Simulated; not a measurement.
# Te2W (element-swapped structure): how the settings move a single-point run

Aim: see which settings change the result for Te2W (element-swapped structure), by how much, and at what cost.

Program: an electronic-structure code. Level of theory: reference: DFT r2SCAN, plane waves, PAW, scalar-relativistic, no spin polarisation. These are calculated values, not measurements.

1 further run of the same task is left out (it didn't finish).

### Step 1. The system as given

Symmetry: P6_3/mmc, No. 194, hexagonal system. The conventional cell has a = 3.477 Å, b = 3.477 Å, c = 13.730 Å, α = 90.00°, β = 90.00°, γ = 120.00°. W (site symmetry -6m2) is surrounded by 6 Te at 2.68 Å. Around Te (site symmetry 3m) lie 3 W at 2.68 Å.

Coordinates:

```
CELL_PARAMETERS angstrom
3.47705 0.00000 0.00000
-1.73852 3.01121 0.00000
0.00000 0.00000 13.73020
ATOMIC_POSITIONS crystal
W 0.33333 0.66667 0.25000
W 0.66667 0.33333 0.75000
Te 0.33333 0.66667 0.62110
Te 0.66667 0.33333 0.12110
Te 0.33333 0.66667 0.87890
Te 0.66667 0.33333 0.37890
```

### Step 2. The reference run

The input, input.yaml:

```yaml
crystal:
  lattice:
    - [3.477045, 0.0, 0.0]
    - [-1.738522, 3.011214, 0.0]
    - [0.0, 0.0, 13.730195]
  atoms:
    - { symbol: W, position: [0.33333, 0.66667, 0.25] }
    - { symbol: W, position: [0.66666, 0.33333, 0.75] }
    - { symbol: Te, position: [0.33333, 0.66667, 0.6211] }
    - { symbol: Te, position: [0.66666, 0.33333, 0.1211] }
    - { symbol: Te, position: [0.33333, 0.66667, 0.8789] }
    - { symbol: Te, position: [0.66667, 0.33334, 0.3789] }
  symmetry: { tolerance: 0.0003 }
kpoints:
  mp_grid: { grid: [6, 6, 2], shift: [0, 0, 0] }
magnetization:
  spin_polarized: false
scf:
  occupations: { method: cold, width: 0.0979 }
hamiltonian:
  pseudopotentials: { kind: paw }
  xc: r2scan
basis:
  ecutwfc: 500
output:
  forces: true
  stress: true
  eigenvalues: true
```

On the command line:

```console
$ dft run input.yaml --threads 1 --pin off --max-ram 2560MiB --backend cpu --events-out ev --progress --plain --runs-dir out
```

Output, shortened:

```text
Warning: the atoms were moved onto the symmetric positions of the space group found under crystal.symmetry.tolerance 3.0e-4 (fractional; no operation is sought that the atoms, as they stand in a round, miss by more than twice it, and no atom is moved by as much as it), and the run uses [...]
Warning: RAYON_NUM_THREADS=1 ignored (pool sized by the plan → 1); use --threads N
[...]
Pseudopotentials: kind: paw
Pseudopotential: W, paw, valence charge 14, recommended cutoff 500 eV (meta_gga), W.paw
Pseudopotential: Te, paw, valence charge 16, recommended cutoff 500 eV (meta_gga), Te.paw
Functional definition: r2SCAN
[...]
Crystal: 6 atoms, lattice volume = 143.757 Å³
Basis set: ecut = 500 eV, 3639 PW (Γ), exchange–correlation on 108×108×432 points (64 copies of the dense FFT grid, shifted against one another)
Bands: 56, of which v1, the nominal top of the filled ones, is band 46 counted from 1 (45 counted from 0)
Symmetry: 24 space group operations
Space group: P63/mmc (ITA 194), of the structure as read, at distance tolerance 1.6e-3 Å
k-points: 14 of 72
[...]
SCF iter   1: F=—  HF=-48773.970578 eV  |F-HF|=—  |Δ(HF+E_count)|=         —  Δρ=5.44e-3  dr2=2.09e-2  dr2_τ=9.24e-2  ethr=1.77e-3  ⟨swp⟩=7.6  Hψ=3433  notcnv=0
[...]
SCF iter   7: F=-48774.112031 eV  HF=-48774.112031 eV  |F-HF|=1.78e-8  |Δ(HF+E_count)|=   8.08e-7  S|Δr|=    0.00e0  Δρ=3.93e-6  dr2=2.24e-8  dr2_τ=8.41e-10  ethr=1.09e-10  ⟨swp⟩=9.8  Hψ=3834  notcnv=0
[...]
SCF converged after 7 iterations
Stability not checked: this state was not tested for a lower state beside it, because cold or Methfessel-Paxton smearing, or corrected tetrahedra, fill the levels in a way that the test cannot read (fill_not_monotonic; see scf.lower_state_search)
Free energy (F): -48774.112031 eV
[...]
E sigma→0 (E₀):  -48774.112031 eV
Fermi energy:    14.220627 eV
Step filling:    the computed levels leave a gap of 1.0249 eV = 10.5 smearing widths at the electron count; against every level under it full and every level over it empty, smearing changes F+E_penalty+E_count by +2.69e-14 meV and its σ→0 estimate by -1.56e-12 meV
[...]
--- Forces (eV/Å), atoms counted from 1 ---
  atom   1  W      0.00000000     0.00000000     0.00000000
  atom   2  W      0.00000000    -0.00000000     0.00000000
  atom   3  Te     0.00000000     0.00000000    -0.76258151
  atom   4  Te    -0.00000000    -0.00000000    -0.76258151
  atom   5  Te     0.00000000     0.00000000     0.76258151
  atom   6  Te    -0.00000000    -0.00000000     0.76258151
[...]
--- Stress (GPa, compression-positive) ---
        7.512288       0.000000       0.000000
        0.000000       7.512288       0.000000
        0.000000       0.000000       9.412853
  P = ⅓ Tr σ = 8.1458 GPa (81.458 kbar)
--- Band table (eV; the first three rows and the last of 14) ---
[...]
```

It took 11 s on 1 thread, shared host; peak memory 0.86 GiB.

### Step 3. Variant: occupations.method tetrahedron_uncorrected, chi_scale 0.0, preconditioner resta, width left out

Edit input.yaml of step 2 so:

```diff
@@ -18,3 +18,5 @@
 scf:
-  occupations: { method: cold, width: 0.0979 }
+  occupations: { method: tetrahedron_uncorrected }
+  initial_density: { chi_scale: 0.0 }
+  mixing: { preconditioner: resta }
 hamiltonian:
```

On the command line:

```console
$ dft run input.yaml --threads 1 --pin off --max-ram 2560MiB --backend cpu --events-out ev --progress --plain --runs-dir out
```

Output, shortened:

```text
Warning: the atoms were moved onto the symmetric positions of the space group found under crystal.symmetry.tolerance 3.0e-4 (fractional; no operation is sought that the atoms, as they stand in a round, miss by more than twice it, and no atom is moved by as much as it), and the run uses [...]
Warning: RAYON_NUM_THREADS=1 ignored (pool sized by the plan → 1); use --threads N
band count auto-derived: 57 (N_el = 92.0; filled up to band 46; 56 by the electrons, moments and atoms)
[...]
[... 4 set-up lines as earlier in the session ...]
[...]
Crystal: 6 atoms, lattice volume = 143.757 Å³
Basis set: ecut = 500 eV, 3639 PW (Γ), exchange–correlation on 108×108×432 points (64 copies of the dense FFT grid, shifted against one another)
Bands: 57, of which v1, the nominal top of the filled ones, is band 46 counted from 1 (45 counted from 0)
[...]
k-points: 14 of 72
[...]
SCF iter   1: F=—  HF=-48774.404280 eV  |F-HF|=—  |Δ(HF+E_count)|=         —  Δρ=3.08e-2  dr2=4.54e0  dr2_τ=1.75e-1  ethr=3.10e-3  ⟨swp⟩=6.5  Hψ=3290  notcnv=0  defer=3
[...]
SCF iter   8: F=-48774.112031 eV  HF=-48774.112031 eV  |F-HF|=5.93e-8  |Δ(HF+E_count)|=   6.46e-7  Δρ=7.95e-6  dr2=9.21e-8  dr2_τ=1.83e-9  ethr=1.09e-10  ⟨swp⟩=9.1  Hψ=4456  notcnv=0
[...]
SCF converged after 8 iterations
Free energy (F): -48774.112031 eV
[...]
E sigma→0 (E₀):  -48774.112031 eV
Fermi energy:    13.648803 eV
[...]
--- Forces (eV/Å), atoms counted from 1 ---
  atom   1  W     -0.00000000     0.00000000     0.00000000
  atom   2  W      0.00000000    -0.00000000     0.00000000
  atom   3  Te     0.00000000     0.00000000    -0.76267631
  atom   4  Te     0.00000000    -0.00000000    -0.76267631
  atom   5  Te    -0.00000000     0.00000000     0.76267631
  atom   6  Te     0.00000000    -0.00000000     0.76267631
[...]
--- Stress (GPa, compression-positive) ---
        7.511825       0.000000       0.000000
        0.000000       7.511825       0.000000
        0.000000       0.000000       9.412736
  P = ⅓ Tr σ = 8.1455 GPa (81.455 kbar)
--- Band table (eV; the first three rows and the last of 14) ---
[...]
```

Wall time 12 s (1 thread, shared host); peak memory 0.83 GiB.

The changed input (smearing, start and mixing) leaves the energy the same to the digits printed. Cost: 8 SCF cycles against 7.

### Step 4. Changed: mp_grid.shift [0.5, 0.5, 0.5], xc_grid 2

Edit input.yaml of step 2 so:

```diff
@@ -14,3 +14,3 @@
 kpoints:
-  mp_grid: { grid: [6, 6, 2], shift: [0, 0, 0] }
+  mp_grid: { grid: [6, 6, 2], shift: [0.5, 0.5, 0.5] }
 magnetization:
@@ -24,2 +24,3 @@
   ecutwfc: 500
+  xc_grid: 2
 output:
```

On the command line:

```console
$ dft run input.yaml --threads 1 --pin off --max-ram 2560MiB --backend cpu --events-out ev --progress --plain --runs-dir out
```

Output, shortened:

```text
Warning: the atoms were moved onto the symmetric positions of the space group found under crystal.symmetry.tolerance 3.0e-4 (fractional; no operation is sought that the atoms, as they stand in a round, miss by more than twice it, and no atom is moved by as much as it), and the run uses [...]
Warning: crystal.symmetry: narrowed to the stabiliser of the k-point mesh — unitary ops 24 → 8; excluded 16 operations that carry a point of the 6×6×2 mesh (shift [0.5, 0.5, 0.5]) off the mesh (the run samples exactly the mesh kpoints.mp_grid names, as under crystal.symmetry.detect: [...]
Warning: RAYON_NUM_THREADS=1 ignored (pool sized by the plan → 1); use --threads N
[...]
[... 4 set-up lines as earlier in the session ...]
[...]
Crystal: 6 atoms, lattice volume = 143.757 Å³
Basis set: ecut = 500 eV, 3639 PW (Γ), exchange–correlation on 54×54×216 points (8 copies of the dense FFT grid, shifted against one another)
[...]
SCF converged after 7 iterations
Stability not checked: this state was not tested for a lower state beside it, because cold or Methfessel-Paxton smearing, or corrected tetrahedra, fill the levels in a way that the test cannot read (fill_not_monotonic; see scf.lower_state_search)
Free energy (F): -48774.119083 eV
[...]
E sigma→0 (E₀):  -48774.119083 eV
Fermi energy:    14.181726 eV
Step filling:    the computed levels leave a gap of 1.2234 eV = 12.5 smearing widths at the electron count; against every level under it full and every level over it empty, smearing changes F+E_penalty+E_count by +1.55e-19 meV and its σ→0 estimate by -3.21e-17 meV
[...]
--- Forces (eV/Å), atoms counted from 1 ---
  atom   1  W     -0.00584955     0.00337724     0.00000000
  atom   2  W      0.00584955    -0.00337724     0.00000000
  atom   3  Te    -0.00311097     0.00179612    -0.75722952
  atom   4  Te     0.00311097    -0.00179612    -0.75722952
  atom   5  Te    -0.00311097     0.00179612     0.75722952
  atom   6  Te     0.00311097    -0.00179612     0.75722952
[...]
--- Stress (GPa, compression-positive) ---
        7.471224       0.056021       0.000000
        0.056021       7.535912       0.000000
        0.000000       0.000000       9.408603
  P = ⅓ Tr σ = 8.1386 GPa (81.386 kbar)
--- Band table (eV; the first three rows and the last of 12) ---
[...]
```

Run time: 8.7 s. Hardware: 1 thread, shared host; peak memory 0.58 GiB.

Changing the k-point mesh and numerical grids moves the energy by -1.2 meV/atom, and the gap on the mesh goes from 1.02 to 1.22 eV. Of the settings changed, the mesh is the one that moves energies this far. A gap read on a mesh depends on which points the mesh holds, and a coarse mesh shifts the density too.

### Step 5. Changed: starting moments, spin_polarized true, lower_state_search light

The input, input.yaml:

```yaml
crystal:
  lattice:
    - [3.477045, 0.0, 0.0]
    - [-1.738522, 3.011214, 0.0]
    - [0.0, 0.0, 13.730195]
  atoms:
    - { symbol: W, position: [0.33333, 0.66667, 0.25], spin: 2.0 }
    - { symbol: W, position: [0.66666, 0.33333, 0.75], spin: 2.0 }
    - { symbol: Te, position: [0.33333, 0.66667, 0.6211], spin: 2.0 }
    - { symbol: Te, position: [0.66666, 0.33333, 0.1211], spin: 1.0 }
    - { symbol: Te, position: [0.33333, 0.66667, 0.8789], spin: 2.0 }
    - { symbol: Te, position: [0.66667, 0.33334, 0.3789], spin: 2.0 }
  symmetry: { tolerance: 0.0003 }
kpoints:
  mp_grid: { grid: [6, 6, 2], shift: [0, 0, 0] }
magnetization:
  spin_polarized: true
scf:
  occupations: { method: cold, width: 0.0979 }
  lower_state_search: light
hamiltonian:
  pseudopotentials: { kind: paw }
  xc: r2scan
basis:
  ecutwfc: 500
output:
  forces: true
  stress: true
  eigenvalues: true
```

On the command line:

```console
$ dft run input.yaml --threads 1 --pin off --max-ram 2560MiB --backend cpu --events-out ev --progress --plain --runs-dir out
```

Output, shortened:

```text
Warning: the atoms were moved onto the symmetric positions of the space group found under crystal.symmetry.tolerance 3.0e-4 (fractional; no operation is sought that the atoms, as they stand in a round, miss by more than twice it, and no atom is moved by as much as it), and the run uses [...]
Warning: RAYON_NUM_THREADS=1 ignored (pool sized by the plan → 1); use --threads N
[...]
[... 4 set-up lines as earlier in the session ...]
[...]
Crystal: 6 atoms, lattice volume = 143.757 Å³
Basis set: ecut = 500 eV, 3639 PW (Γ), exchange–correlation on 108×108×432 points (64 copies of the dense FFT grid, shifted against one another)
Bands: 62, of which v1, the nominal top of the filled ones, is band 46 counted from 1 (45 counted from 0)
Symmetry: 6 space group operations
Space group: P3m1 (ITA 156), of the structure as read, at distance tolerance 1.6e-3 Å
Magnetic group: BNS 156.49 (UNI 1279), of the structure as read, at distance tolerance 1.6e-3 Å
k-points: 14 of 72 (time reversal used)
[...]
WARN: the starting moments were not kept: the SCF closed with an absolute magnetisation of 5.0e-6 μB, where they sum to 11 μB in size (6 sites). That is at most 0.1 of that sum. Measured as dr2_m measures the in/out step, that magnetisation stands 1.0e-12 eV from none, at or under the [...]
Spin contamination: 0.0000 ħ² per cell (⟨S²⟩ above its minimum at these occupations)
Per-site moments (μB) at R_I (Å): [(-1.069705600212737e-6, 1.1039461835284663), (-6.568997083069987e-7, 1.1039461835284663), (1.6424577479050435e-7, 1.1039461835284663), (2.13040567619055e-7, 1.1039461835284663), (1.5039849271300198e-7, 1.1039461835284663), (3.2572908316465627e-7, [...]
Free energy (F): -48774.112031 eV
[...]
E sigma→0 (E₀):  -48774.112031 eV
Fermi energy:    14.220612 eV
Step filling:    the computed levels leave a gap of 1.0249 eV = 10.5 smearing widths at the electron count; against every level under it full and every level over it empty, smearing changes F+E_penalty+E_count by +2.69e-14 meV and its σ→0 estimate by -1.56e-12 meV
[...]
--- Forces (eV/Å), atoms counted from 1 ---
  atom   1  W     -0.00000000     0.00000000    -0.00000156
  atom   2  W      0.00000000    -0.00000000     0.00000350
  atom   3  Te    -0.00000000     0.00000000    -0.76257933
  atom   4  Te     0.00000000    -0.00000000    -0.76258248
  atom   5  Te     0.00000000     0.00000000     0.76257911
  atom   6  Te     0.00000000     0.00000000     0.76258254
[...]
--- Stress (GPa, compression-positive) ---
        7.512199       0.000000       0.000000
        0.000000       7.512199      -0.000000
        0.000000       0.000000       9.412974
  P = ⅓ Tr σ = 8.1458 GPa (81.458 kbar)
--- Band table (eV; the first three rows and the last of 28) ---
[...]
```

It took 87 s on 1 thread, shared host; peak memory 0.9 GiB.

With the changed spin polarisation and search for lower states the energy stays within 0.5 meV/atom: no moment survives, so both runs end on the same non-magnetic state.

### Step 6. Side by side

| run | ending | energy change | pressure (GPa) | gap (eV) | force (eV/Å) | cycles | time |
| --- | --- | --- | --- | --- | --- | --- | --- |
| reference | converged | 0 | 8.1 | 1.02 | 0.76 | 7 | 11 s |
| 1: occupations.method tetrahedron_uncorrected, chi_scale 0.0, preconditioner resta, width left out | converged | 0.0 meV/atom (σ→0) | 8.1 | 1.02 | 0.76 | 8 | 12 s |
| 2: mp_grid.shift [0.5, 0.5, 0.5], xc_grid 2 | converged | -1.2 meV/atom | 8.1 | 1.22 | 0.76 | 7 | 8.7 s |
| 3: starting moments, spin_polarized true, lower_state_search light | converged | 0.0 meV/atom | 8.1 | 1.02 | 0.76 | 24 | 87 s |

Residual by cycle in the longest SCF loop of each run; runs are numbered as in the table. The quantity is the density residual dr2, in eV.

| cycle | reference | run 1 | run 2 | run 3 |
| --- | --- | --- | --- | --- |
| 1 | 0.0209 | 4.54 | 0.0206 | 3.43 |
| 3 | 0.00193 | 0.222 | 0.0019 | 0.921 |
| 5 | 1.8e-5 | 4.3e-4 | 1.9e-5 | 0.0793 |
| 7 | 2.2e-8 | 1.7e-6 | 2.4e-8 | 0.0301 |
| 9 | - | - | - | 0.00103 |
| 11 | - | - | - | 4.8e-5 |
| 14 | - | - | - | 5.4e-6 |
| 16 | - | - | - | 2.4e-7 |
| 18 | - | - | - | 7.4e-8 |
| 20 | - | - | - | 1.9e-8 |
| 22 | - | - | - | 3.3e-9 |
| 24 | - | - | - | 4.3e-10 |

The gap spans 1.02 to 1.22 eV over the reference and the converged variants (gaps read on unlike meshes, which can miss the band edges). Of the variants the dearest is «starting moments, spin_polarized true, lower_state_search light» (87 s), the cheapest «mp_grid.shift [0.5, 0.5, 0.5], xc_grid 2» (8.7 s), on a shared host. The gap of the reference lacks spin-orbit coupling, though the cell holds Te and W.

The reference is no final answer either: spin-orbit coupling, which can shrink the gap with elements this heavy, is left out; the structure is made up and not relaxed.

These are semilocal Kohn-Sham gaps, which aren't the measured quantity. Such gaps usually fall short of the measured ones; spin-orbit coupling, left out here, narrows gaps with Te, so the two errors partly cancel.
